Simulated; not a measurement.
Structure types of CsI compared at 0.41 GPa

Structure types of CsI are relaxed in primitive cells with their symmetry kept at 0.41 GPa, on PAW files; LAPW relaxes the small cells further and takes the PAW cell for the others (marked *). The enthalpy is E + pV at zero temperature, without zero-point motion. Only the types listed were tried, and differences under about 5 meV/atom are mesh noise. The real phase may be another.

Computed with an electronic-structure code; functional LDA, scalar-relativistic. Settings: Fermi–Dirac smearing of 0.05 eV, no spin polarisation. Methods: LAPW: all electrons, basis error target 0.5 meV/atom; PAW: frozen-core files, cutoff 420 eV.

k meshes: rocksalt 11×11×11, CsCl 10×10×10, zincblende 11×11×11, WC 11×11×10, NiAs 8×8×5.

Spin–orbit coupling is left out, which matters for the heavy atoms. The PAW files were made under PBE.

Which type is lowest in enthalpy, and by how much?

CsCl, 60 meV/atom below rocksalt. The whole table:

| start type | ends as | a, b, c (Å) | V (Å³/atom) | H − H(lowest), LAPW (meV/atom) | same, PAW |
| --- | --- | --- | --- | --- | --- |
| rocksalt | rocksalt, Fm-3m | 7.387, 7.387, 7.387 | 50.38 | 59.9 | 59.9 |
| CsCl | CsCl, Pm-3m | 4.368, 4.368, 4.368 | 41.68 | 0.0 | 0.0 |
| zincblende | zincblende, F-43m | 8.228, 8.228, 8.228 | 69.64 | 273.8 | 273.7 |
| WC | WC, P-6m2 | 4.974, 4.974, 4.629 | 49.59 | 82.0 | 82.0 |
| NiAs* | NiAs, P6_3/mmc | 5.058, 5.058, 9.049 | 50.13 | 78.3 | 78.3 |

Run times: 10 timed runs behind this (inputs of 2 to 4 atoms) needed 7.5 to 69 s of wall time each (median 23 s), on 2 threads of Arm Neoverse V1. Launch command: `dft run input.yaml --threads 2 --pin off --max-ram 5120MiB --backend cpu --events-out ev --progress --plain --runs-dir out`. The hosts were shared, so the times are rough. The program was a development build.
